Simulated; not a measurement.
Method: DFT PBE, scalar-relativistic, plane waves, PAW. All cells share a 420 eV cutoff and Γ-centred k meshes spaced at most about 0.3 Å⁻¹ (about 0.25 or finer for metals, 2π included). No spin polarisation.

Temperature and zero-point effects are left out.

Two relaxed structures of BaHfRe3B:

1.

```
Ba Hf Re B
1.0
     4.24917    0.00000    0.00000
     0.00000    4.24917    0.00000
     0.00000    0.00000    6.44900
Ba Hf Re B
1 1 3 1
Direct
  0.00000 0.00000 0.53885
  0.50000 0.50000 0.27196
  0.00000 0.50000 0.98519
  0.50000 0.00000 0.98519
  0.50000 0.50000 0.76209
  0.00000 0.00000 0.06714
```

2.

```
Ba Hf Re B
1.0
     5.97650    0.00000    0.00000
     0.00000    3.07770    0.00000
    -2.78303    0.00000    6.35859
Ba Hf Re B
1 1 3 1
Direct
  0.50000 0.00000 0.50000
  0.00000 0.50000 0.00000
  0.15204 0.00000 0.73418
  0.84796 0.00000 0.26582
  0.50000 0.50000 0.00000
  0.00000 0.50000 0.50000
```

Question: Which is lower in energy, and by how much?

Answer: They are level within the accuracy (under 1 meV/atom apart). Cell 1 has space group P4mm (No. 99), 19.4 Å³/atom and no gap on its mesh; cell 2 has space group P2/m (No. 10), 19.5 Å³/atom and no gap. Counting Ba, Hf or Re atoms around B (for each partner element, those within 1.25 times its shortest distance or 1.15 times the sum of covalent radii, where it is the nearest in units of that sum or under 1.3; a plus sign parts groups by distance over the sum of covalent radii), cell 1 has B 10 and cell 2 has B 4+4. Even the lower one lies +0.30 eV/atom against the reference forms of the elements (uncorrected), so neither is stable at this level. In cell 1, around Ba lie 1 B at 3.04 Å, 4 Re at 3.33 Å, 1 B at 3.41 Å, 4 Hf at 3.46 Å, 4 Re at 3.58 Å, 4 Re at 4.15 Å and 4 Ba at 4.25 Å; around Hf lie 4 Re at 2.82 Å, 2 Re at 3.16–3.29 Å, 4 B at 3.28 Å and 4 Ba at 3.46 Å; Re on a site of symmetry 2mm is surrounded by 2 B at 2.19 Å, 2 Re at 2.57 Å, 2 Hf at 2.82 Å, 4 Re at 3.00 Å and 2 Ba at 3.58 Å; B is surrounded by 4 Re at 2.19 Å, 1 Ba at 3.04 Å, 4 Hf at 3.28 Å and 1 Ba at 3.41 Å; 1 more site not described. In cell 2, Ba has 2 Ba at 3.08 Å, 2 Re at 3.11 Å, 4 B at 3.36 Å, 2 Re at 3.57 Å, 4 Re at 3.80 Å and 4 Hf at 3.88 Å; Hf is surrounded by 4 Re at 2.82 Å, 2 Re at 2.99 Å, 2 Hf at 3.08 Å, 2 B at 3.47 Å and 4 Ba at 3.88 Å; Re on a site of symmetry m has 2 B at 2.16 Å, 2 Re at 2.65 Å, 2 Hf at 2.82 Å, 3 Re at 3.02–3.08 Å, 1 Ba at 3.11 Å and 1 Ba at 3.57 Å; around B lie 4 Re at 2.16 Å, 2 B at 3.08 Å and 4 Ba at 3.36 Å; 1 more site not described. Both come from invented guesses.

The k mesh leaves some 4 meV/atom of noise in the energy of each metallic cell. Spin–orbit coupling, which can matter for Hf and Re, is left out. Cells relaxed within their symmetry can be saddle points.
